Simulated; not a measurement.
# Trial structures of Sn3GeSe: starts and ends

These are results of DFT PBE, scalar-relativistic, plane waves, PAW, not measurements. Settings: cutoff 420 eV, Γ-centred meshes spaced at most about 0.3 Å⁻¹, and about 0.25 Å⁻¹ or finer for metals (2π included), Gaussian smearing. No spin polarisation in the final relaxations.

Each guess was relaxed in cell and atoms at zero pressure, within the symmetry of its start. All energies are static (0 K, no zero-point motion). Coordination counts Ge or Se atoms around Sn (for each partner element, those within 1.25 times its shortest distance or 1.15 times the sum of covalent radii, where it is the nearest in units of that sum or under 1.3; the shortest distance is added where it is long for a bond; a slash parts the counts of unlike sites).

```csv
guess,made from,start group,V start (Å³/atom),end group,V end (Å³/atom),coordination at the end,gap on mesh (eV),E over the lowest end (meV/atom)
1,CsGeI3 type,R3m,27.1,R3m,34.3,Sn 3,0,116
2,random cell,Pm-3m,30.1,?,?,?,?,?
3,random cell,P4mm,27.5,P4mm,30.2,Sn 2/4 from 3.3 Å,0,0
4,TmGaO3 type,P6_3/mmc,23.4,P6_3/mmc,32.6,Sn 3/4,0,100
5,Pr3InN type,Pm-3m,26.5,Pm-3m (antiperovskite),33.5,Sn 2,0,450
```

Guess 2 as it starts:

```cif
data_structure
_symmetry_space_group_name_H-M 'Pm-3m'
_symmetry_Int_Tables_number 221
_cell_length_a 5.3192
_cell_length_b 5.3192
_cell_length_c 5.3192
_cell_angle_alpha 90.000
_cell_angle_beta 90.000
_cell_angle_gamma 90.000
_cell_volume 150.50
loop_
_atom_site_label
_atom_site_type_symbol
_atom_site_symmetry_multiplicity
_atom_site_Wyckoff_symbol
_atom_site_fract_x
_atom_site_fract_y
_atom_site_fract_z
_atom_site_occupancy
Sn1 Sn 3 d 0.50000 0.00000 0.00000 1
Ge1 Ge 1 a 0.00000 0.00000 0.00000 1
Se1 Se 1 b 0.50000 0.50000 0.50000 1
```

Question: Predict the end of this guess and its energy over the lowest end.

Answer: It ends in the antiperovskite type, space group Pm-3m (No. 221), with a = 5.407 Å, 31.6 Å³/atom and no gap. It lies 0.41 eV/atom over the lowest end, above guess 1 and below guess 5. Counting Ge or Se atoms around Sn, this end has Sn 2 and the lowest (guess 3) has Sn 2/4 from 3.3 Å.

```xyz
5
Lattice="5.4073 0.0000 0.0000 0.0000 5.4073 0.0000 0.0000 0.0000 5.4073" Properties=species:S:1:pos:R:3 pbc="T T T"
Sn    2.7036    0.0000    0.0000
Sn    0.0000    2.7036    0.0000
Sn    0.0000    0.0000    2.7036
Ge    0.0000    0.0000    0.0000
Se    2.7036    2.7036    2.7036
```

Energies over the elements count from the elements' standard structures at the same level, with no fitted energy shifts. The references include grey tin.

Question: Is the lowest end bound against the elements?

Answer: No: its formation energy is +0.08 eV/atom. The separate elements lie lower, so it is unstable against them.

The zero gap of R3m may come from the functional, which often closes small gaps. The reference form of Se is held partly by dispersion forces, which this level lacks. Cells relaxed within their symmetry can be saddle points. A lower structure may well exist outside this small set. Some candidate types were left out of the draw beforehand, so a known form may be missing.

Time and hardware: 5 of the runs behind this (PBE cell relaxation; inputs of 5 to 10 atoms) took 27 s to 5.7 min of wall time each (median 36 s), on one thread of Intel Xeon 6975P-C (Granite Rapids). Launch command: `dft run input.yaml --threads 1 --pin off --max-ram 2560MiB --backend cpu --events-out ev --progress --plain --runs-dir out`. The hosts were shared, and the program was a development build.
